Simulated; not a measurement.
The calculation used DFT PBE, scalar-relativistic, plane waves, PAW. Settings: cutoff 420 eV, Γ-centred meshes spaced at most about 0.3 Å⁻¹ (2π included), Gaussian smearing. Spin is collinear.

Each guess is relaxed in cell and atoms at zero pressure, on a coarse mesh first where it starts far from rest and then on a converged one. The steps can't lower the symmetry of the start, but it can rise. Energies are static (0 K, no zero-point motion).

Two unrelaxed guesses for VAgC₄N₄:

Guess 1. (collinear spin from parallel moments)

```yaml
crystal:
  lattice:
    - [6.01253, 0.00000, 0.00000]
    - [0.00000, 6.01253, 0.00000]
    - [0.00000, 0.00000, 6.01253]
  atoms:
    - { symbol: V, position: [0.00000, 0.00000, 0.00000] }
    - { symbol: Ag, position: [0.50000, 0.50000, 0.50000] }
    - { symbol: C, position: [0.18408, 0.18408, 0.18408] }
    - { symbol: C, position: [0.18408, 0.81592, 0.81592] }
    - { symbol: C, position: [0.81592, 0.18408, 0.81592] }
    - { symbol: C, position: [0.81592, 0.81592, 0.18408] }
    - { symbol: N, position: [0.29643, 0.29643, 0.29643] }
    - { symbol: N, position: [0.29643, 0.70357, 0.70357] }
    - { symbol: N, position: [0.70357, 0.29643, 0.70357] }
    - { symbol: N, position: [0.70357, 0.70357, 0.29643] }
```

Guess 2. (collinear spin from parallel moments)

```yaml
crystal:
  lattice:
    - [6.00387, 0.00000, 0.00000]
    - [0.00000, 6.00387, 0.00000]
    - [0.00000, 0.00000, 6.00387]
  atoms:
    - { symbol: V, position: [0.50000, 0.50000, 0.50000] }
    - { symbol: Ag, position: [0.00000, 0.00000, 0.00000] }
    - { symbol: C, position: [0.19444, 0.19444, 0.19444] }
    - { symbol: C, position: [0.19444, 0.80556, 0.80556] }
    - { symbol: C, position: [0.80556, 0.19444, 0.80556] }
    - { symbol: C, position: [0.80556, 0.80556, 0.19444] }
    - { symbol: N, position: [0.30695, 0.30695, 0.30695] }
    - { symbol: N, position: [0.30695, 0.69305, 0.69305] }
    - { symbol: N, position: [0.69305, 0.30695, 0.69305] }
    - { symbol: N, position: [0.69305, 0.69305, 0.30695] }
```

Question: Which guess leads to the lower structure, and by how much?

Answer: Guess 2 ends lower, by 121 meV/atom. Guess 1: P-43m at 21.7 Å³/atom → P-43m at 24.5 Å³/atom; Guess 2: P-43m at 21.6 Å³/atom → P-43m at 22.4 Å³/atom. The shortest distance is 1.17 Å (C–N) in the end of guess 1 and 1.18 Å (C–N) in the end of guess 2. End of guess 1. Conventional cell: a = 6.257 Å. V has 4 C at 2.02 Å; Ag is surrounded by 4 N at 2.23 Å; around C lie 1 N at 1.17 Å and 1 V at 2.02 Å; around N lie 1 C at 1.17 Å and 1 Ag at 2.23 Å. End of guess 2. Conventional cell: a = 6.073 Å. V has 4 N at 1.92 Å; Ag is surrounded by 4 C at 2.16 Å; C has 1 N at 1.18 Å and 1 Ag at 2.16 Å; N is surrounded by 1 C at 1.18 Å and 1 V at 1.92 Å.

Ends held by symmetry can be saddle points. Even the lowest of the cells shown lies +0.39 eV/atom against the elements. The magnetic state reached may not be the lowest. Some candidate types were left out of the draw beforehand, so a known form may be missing.
